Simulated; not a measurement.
Antifluorite Na2Se, relaxed with r2SCAN in a PAW code. The symmetry is Fm-3m (No. 225, cubic); a = 6.782 Å in the conventional setting, 26.00 Å³ an atom. Se has 8 Na at 2.94 Å; Na has 4 Se at 2.94 Å.

The axes x, y and z are those of this cell:
```xyz
3
Lattice="0.0000 3.3910 3.3910 3.3910 0.0000 3.3910 3.3910 3.3910 0.0000" Properties=species:S:1:pos:R:3 pbc="T T T"
Se    0.0000    0.0000    0.0000
Na    1.6955    1.6955    1.6955
Na    5.0865    5.0865    5.0865
```

Unstrained: With PBE the gap is 2.094 eV and direct, at Γ. The r2SCAN gap is direct at Γ: 2.666 eV. HSE06 gives a direct gap of 3.004 eV at Γ. Meshes: PBE 6×6×6, r2SCAN 6×6×6, HSE06 4×4×4. Strains are changes of length per length. After each strain the atoms were relaxed again with r2SCAN within the symmetry that the strain leaves, so tilts or polar shifts that break it weren't tested; points keep the names that they have in the unstrained zone. The values are computed, spin-unpolarised, and not measurements.

(1) Estimate what isotropic -2.91 % on every length does to the gap.

(2) One strain changed the r2SCAN stress by xx -0.16, yy -0.16, zz -0.53 GPa (compression positive) and the gap by -0.039 eV (PBE), -0.041 eV (r2SCAN), -0.043 eV (HSE06). Which kind of strain was it, and roughly how large?

(3) One strain changed the r2SCAN stress by xx +1.62, yy +1.62, zz +1.62, xy +0.63, xz +0.63, yz +0.63 GPa (compression positive) and the gap by +0.019 eV (PBE), +0.025 eV (r2SCAN), +0.036 eV (HSE06). Which kind of strain was it, and roughly how large?

Answers

(1) PBE: the gap goes from 2.094 to 2.353 eV (+0.259 eV). r2SCAN: the gap goes from 2.666 to 2.945 eV (+0.279 eV). HSE06: the gap goes from 3.004 to 3.296 eV (+0.292 eV). The r2SCAN energy rises by 18.0 meV an atom.

(2) Uniaxial +1.12 % along z, other directions held. The pattern of the stress gives the kind; the size needs the stiffness, so it is an estimate.

(3) Uniaxial -5.34 % along [111], other directions held. The pattern of the stress gives the kind; the size needs the stiffness, so it is an estimate.

The runs are scalar-relativistic, without spin-orbit coupling.

The meshes of the hybrids are coarse, so their gaps aren't converged to the digits shown.

Wall-clock times with 3 atoms in the input: PBE single point (4 runs), 2 to 4.8 s each; r2SCAN single point (4 runs), 4.3 to 9.8 s each; HSE06 single point (4 runs), 51 to 94 s each. They ran on 2 to 4 threads (processor not recorded). Each time covers all that its run computed. The program was a development build.
